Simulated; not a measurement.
# Wurtzite AlAs, cell of 4 atoms, part 2 of 2

PAW.

### 4 r²SCAN on the same atoms

Input file in.yaml:

```yaml
crystal:
  lattice:
    - [4.004095, 0.000000, 0.000000]
    - [-2.002047, 3.467648, 0.000000]
    - [0.000000, 0.000000, 6.578885]
  atoms:
    - { symbol: Al, position: [0.333333, 0.666667, 0.000208] }
    - { symbol: Al, position: [0.666667, 0.333333, 0.500208] }
    - { symbol: As, position: [0.333333, 0.666667, 0.374792] }
    - { symbol: As, position: [0.666667, 0.333333, 0.874792] }
kpoints:
  mp_grid: { grid: [7, 7, 4] }
  band_path: { path: [VBM, CBM], npoints: 2 }
hamiltonian:
  xc: r2scan
scf:
  occupations: { method: fermi_dirac, width: 0.01 }
output:
  forces: true
  eigenvalues: true
  populations: true
```

Launch:

```sh
dft run in.yaml --threads 8 --pin off --max-ram 17100MiB --runs-dir r --events-out ev --progress --plain
```

The log of the run:

```text
Pseudopotentials: kind: paw
Functional definition: r2SCAN
  parameter k0 = 0.174
  parameter k1 = 0.065
  parameter a1 = 4.9479
  exchange = r2scan_x(k0 = k0, k1 = k1, a1 = a1)
  correlation = r2scan_c
Crystal: 4 atoms, lattice volume = 91.346 Å³
Basis set: ecut = 500 eV, 2309 PW (Γ), exchange–correlation on 120×120×192 points (64 copies of the dense FFT grid, shifted against one another)
Bands: 22, of which v1, the nominal top of the filled ones, is band 18 counted from 1 (17 counted from 0)
Symmetry: 12 space group operations
Space group: P63mc (ITA 186), of the structure as read, at distance tolerance 4.5e-5 Å
k-points: 24 of 196 (time reversal used)
Non-local potential: Al, projectors of the file, l = 0: 2, l = 1: 2, l = 2: 1
Non-local potential: As, projectors of the file, l = 0: 2, l = 1: 2, l = 2: 3, l = 3: 1
PAW form: soft (Blöchl's): semilocal exchange-correlation on the pseudo side does not see the compensation charge
PAW frozen core: Al, regenerated for the run's functional (the file was generated under x = pbe(κ = 0.804, μ = 0.2195149727645171), c = pbe(β = 0.06672455060314922))
PAW frozen core: As, regenerated for the run's functional (the file was generated under x = pbe(κ = 0.804, μ = 0.2195149727645171), c = pbe(β = 0.06672455060314922))
PAW one-centre angular grid: Al, 302 points (default); XC on 160 Gauss nodes
PAW one-centre angular grid: As, 590 points (default); XC on 160 Gauss nodes
Initial density: superposition of atomic densities (neutral atoms: chi_scale 0, normalization atom), corrected by the library's trained network
Initial wavefunctions: pseudopotential atomic-orbital guess
Functional: x = r2scan, c = r2scan; τ floored in thin density (d = 2e-4 eV/Å³)
SCF iter   1: F=—  HF=-10812.418507 eV  |F-HF|=—  |Δ(HF+E_count)|=         —  Δρ=3.40e-3  dr2=2.06e-2  dr2_τ=1.78e-2  ethr=1.77e-3  ⟨swp⟩=6.4  Hψ=2624  notcnv=0
preconditioner: auto → Resta (q_TF=auto, 2.336 Å⁻¹)  ε∞=4.0  [insulator: Δε(μ)=2.194 eV  Ē_g=9.004 eV  σ=0.010 eV  W_gap=1.00  n_scr=22 (ndim 8)  ℏωp=15.5 eV  f_vac=0.018  D(μ)=0.00/eV (n_scr^D=0)  ε∞_Penn≈4.0]
SCF iter   2: F=—  HF=-10812.461963 eV  |F-HF|=—  |Δ(HF+E_count)|=   4.35e-2  Δρ=2.20e-3  dr2=6.83e-3  dr2_τ=4.64e-5  ethr=5.73e-5  ⟨swp⟩=3.0  Hψ=1321  notcnv=0
SCF iter   3: F=—  HF=-10812.460819 eV  |F-HF|=—  |Δ(HF+E_count)|=   1.14e-3  Δρ=1.04e-3  dr2=1.40e-3  dr2_τ=1.51e-5  ethr=1.90e-5  ⟨swp⟩=2.9  Hψ=807  notcnv=0
SCF iter   4: F=—  HF=-10812.460655 eV  |F-HF|=—  |Δ(HF+E_count)|=   1.65e-4  Δρ=2.43e-4  dr2=3.96e-5  dr2_τ=1.04e-6  ethr=3.88e-6  ⟨swp⟩=2.0  Hψ=814  notcnv=0
SCF iter   5: F=—  HF=-10812.460669 eV  |F-HF|=—  |Δ(HF+E_count)|=   1.39e-5  Δρ=5.12e-5  dr2=3.18e-6  dr2_τ=1.89e-8  ethr=1.10e-7  ⟨swp⟩=2.2  Hψ=742  notcnv=0
SCF iter   6: F=-10812.460670 eV  HF=-10812.460670 eV  |F-HF|=3.55e-8  |Δ(HF+E_count)|=   8.27e-7  Δρ=6.15e-6  dr2=3.44e-8  dr2_τ=4.50e-10  ethr=2.78e-10  ⟨swp⟩=3.1  Hψ=2322  notcnv=0
SCF 1 converged in 6 iterations: F = -10812.460670 eV  dr2 = 3.44e-8
NSCF: frozen V_eff on 28 k-points
NSCF: frozen V_eff on 28 k-points
NSCF: frozen V_eff on 28 k-points
NSCF: frozen V_eff on 28 k-points
NSCF: frozen V_eff on 16 k-points
NSCF: frozen V_eff on 10 k-points
NSCF: frozen V_eff on 16 k-points
NSCF: frozen V_eff on 16 k-points
NSCF: frozen V_eff on 13 k-points
NSCF: frozen V_eff on 2 k-points
NSCF: frozen V_eff on 8 k-points
NSCF: frozen V_eff on 2 k-points
NSCF: frozen V_eff on 3 k-points
SCF converged after 6 iterations
Free energy (F): -10812.460670 eV
Harris-Foulkes:  -10812.460670 eV  (|F-HF|=3.55e-8)
Internal energy: -10812.460670 eV  (E = F + TS)
E sigma→0 (E₀):  -10812.460670 eV
Fermi energy:    7.271382 eV
--- Per-component energies (eV) ---
  E_band       = -556.538384
  E_kinetic    = 253.881768
  E_local      = -4246.281852  (includes V_loc(G=0)·N_el)
  E_nonlocal   = -1320.441569
  E_hartree    = 2272.438918
  E_xc         = -222.552384
  E_vxc        = -231.504013  (∫ρ·V_xc dr)
  E_paw        = -4642.488690  (= ΣΔE_a)
  E_vpaw       = 431.831790  (= ΣTr[D̂ρ^β])
  E_aug_tail   = -0.000014  (compensation charges beyond the density's cutoff)
  E_vtau       = 11.094758  (kinetic-family band-sum trace: ∫τ·v_τ [+ j·A + Jᵃ·Aᵃ] dr)
  E_ewald      = -2903.981815
  E_core_change = -3.035032  (= ΣΔE_core)
  E_smearing   = -0.000000  (= −TS)
  E_closure    = 0.000000  (closes the sum)
  Σ components = -10812.460670   (vs F -10812.460670, Δ=0.00e0)
--- Forces (eV/Å), atoms counted from 1 ---
  atom   1  Al    -0.00000000     0.00000000     0.00590925
  atom   2  Al     0.00000000     0.00000000     0.00590925
  atom   3  As     0.00000000    -0.00000000    -0.00597437
  atom   4  As     0.00000000    -0.00000000    -0.00597437
  max |Σ_I F_I| component: 1.30e-4 eV/Å
--- Band table (eV; the first three rows and the last of 24) ---
  k-point 0: bands = ["-28.8740", "-28.8737", "-28.8714", "-28.8714", "-28.8708", "-28.8708", "-28.8593", "-28.8593", "-28.8586", "-28.8586", "-6.2088", "-4.7400", "0.4053", "5.1791", "5.1791", "6.0557", "6.1816", "6.1816", "8.4760", "8.8489", "10.5801", "10.5801"]
  k-point 1: bands = ["-28.8740", "-28.8737", "-28.8713", "-28.8713", "-28.8709", "-28.8709", "-28.8592", "-28.8592", "-28.8587", "-28.8587", "-6.0499", "-5.0419", "1.0603", "4.6642", "5.3019", "5.3019", "6.0044", "6.0044", "8.6864", "9.7308", "10.7218", "10.7218"]
  k-point 2: bands = ["-28.8739", "-28.8739", "-28.8711", "-28.8711", "-28.8711", "-28.8711", "-28.8590", "-28.8590", "-28.8590", "-28.8590", "-5.6095", "-5.6095", "2.6572", "2.6572", "5.6269", "5.6269", "5.6269", "5.6269", "9.2660", "9.2660", "11.1742", "11.1742"]
  k-point 23: bands = ["-28.8731", "-28.8731", "-28.8709", "-28.8709", "-28.8705", "-28.8705", "-28.8589", "-28.8589", "-28.8585", "-28.8585", "-4.3478", "-4.3478", "0.7582", "0.7582", "2.8731", "2.8731", "4.7628", "4.7628", "9.3777", "9.3777", "11.3493", "11.3493"]
--- Löwdin populations: 4 sites ---
  site symbol       q [e]
     0     Al      2.5278
     1     Al      2.5278
     2     As     15.4159
     3     As     15.4159
  spilling = 0.003126 (of n_electrons = 36.000000)
```

Wall time 6.3 s (8 threads of Arm Neoverse-V1, shared host); peak memory 0.59 GiB.

At a 7×7×4 mesh the filled levels end at 6.182 eV and the empty ones begin at 8.372 eV, a spacing of 2.19 eV.

Between the zone's band edges, which the band path joins, the gap is 2.131 eV.

### 5 Results

What follows sums up all 2 parts.

| level | time | top filled to lowest empty (eV) | gap over the zone (eV) | energy (eV/atom) | pressure (GPa) |
| --- | --- | --- | --- | --- | --- |
| PBEsol | 3.4 s (8 CPU threads) | 1.71 | 1.62 | -2669.2162 | 0.00 |
| HSE06 | 17 min (8 CPU threads) | 2.46 | 2.40 | -2698.1597 | - |
| r²SCAN | 6.3 s (8 CPU threads) | 2.19 | 2.13 | -2703.1152 | - |

**What this shows.** At the same k points, PBEsol gives a spacing 0.75 eV smaller and r²SCAN gives a spacing 0.27 eV smaller than the 2.46 eV of HSE06. Exact exchange costs time: HSE06 ran about 290 times as long as PBEsol on the same kind of device. No spin–orbit coupling is included; with elements this heavy it would shift the edges.
